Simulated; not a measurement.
Level of theory: DFT PBE, scalar-relativistic, plane waves, PAW. The screen uses 420 eV, coarse Γ-centred meshes (up to 0.6 Å⁻¹ on the start cell), Gaussian smearing of 0.2 eV, tolerances of 0.08 eV/Å and 0.8 GPa and 16 steps at most, with the symmetry of each start kept. No spin polarisation. Energies are free energies per atom, good to about 0.1 eV/atom between metallic cells, end volumes are rough, and groups of ends are read at 0.1 Å.

Two unrelaxed guesses for Zr₃W₄Se:

A.

```cif
data_structure
_symmetry_space_group_name_H-M 'P4mm'
_symmetry_Int_Tables_number 99
_cell_length_a 4.8932
_cell_length_b 4.8932
_cell_length_c 6.1958
_cell_angle_alpha 90.000
_cell_angle_beta 90.000
_cell_angle_gamma 90.000
_cell_volume 148.35
loop_
_atom_site_label
_atom_site_type_symbol
_atom_site_symmetry_multiplicity
_atom_site_Wyckoff_symbol
_atom_site_fract_x
_atom_site_fract_y
_atom_site_fract_z
_atom_site_occupancy
Zr1 Zr 2 c 0.50000 0.00000 0.83938 1
Zr2 Zr 1 b 0.50000 0.50000 0.49309 1
W1 W 4 d 0.25647 0.25647 0.03570 1
Se1 Se 1 b 0.50000 0.50000 0.93357 1
```

B.

```cif
data_structure
_symmetry_space_group_name_H-M 'P4/mmm'
_symmetry_Int_Tables_number 123
_cell_length_a 3.2400
_cell_length_b 3.2400
_cell_length_c 13.5000
_cell_angle_alpha 90.000
_cell_angle_beta 90.000
_cell_angle_gamma 90.000
_cell_volume 141.72
loop_
_atom_site_label
_atom_site_type_symbol
_atom_site_symmetry_multiplicity
_atom_site_Wyckoff_symbol
_atom_site_fract_x
_atom_site_fract_y
_atom_site_fract_z
_atom_site_occupancy
Zr1 Zr 1 b 0.00000 0.00000 0.50000 1
Zr2 Zr 2 h 0.50000 0.50000 0.86500 1
W1 W 2 g 0.00000 0.00000 0.27000 1
W2 W 2 h 0.50000 0.50000 0.38500 1
Se1 Se 1 a 0.00000 0.00000 0.00000 1
```

Problem. Does the order of the two change on relaxation?

Solution. As given, B is lower by 8.56 eV/atom. Relaxed, B is lower by 0.96 eV/atom, so the order holds. A goes from P4mm at 18.5 Å³/atom to P4mm at 22.9 Å³/atom and gains 7.70 eV/atom. B goes from P4/mmm at 17.7 Å³/atom to P4/mmm at 18.6 Å³/atom and gains 0.09 eV/atom. The closest pair in A goes from W–Se at 1.80 Å to Zr–Se at 2.55 Å. The closest pair in B goes from Zr–W and W–W at 2.77 Å to W–W at 2.71 Å. At the end: counting W or Zr atoms around Se (for each partner element, those within 1.25 times its shortest distance or 1.15 times the sum of covalent radii, where it is the nearest in units of that sum or under 1.3), A has Se 9 and B has Se 8.

These runs have no spin–orbit coupling, which can matter for W.

Time and hardware: of two of the runs behind this (PBE cell relaxation; inputs of 8 atoms), the shorter took 31 s of wall time and the longer 43 s, on one thread of Intel Xeon 6975P-C (Granite Rapids). Launch command: `dft run input.yaml --threads 1 --pin off --max-ram 2560MiB --backend cpu --events-out ev --progress --plain --runs-dir out`. The hosts were shared, so the times are rough. The program was a development build.
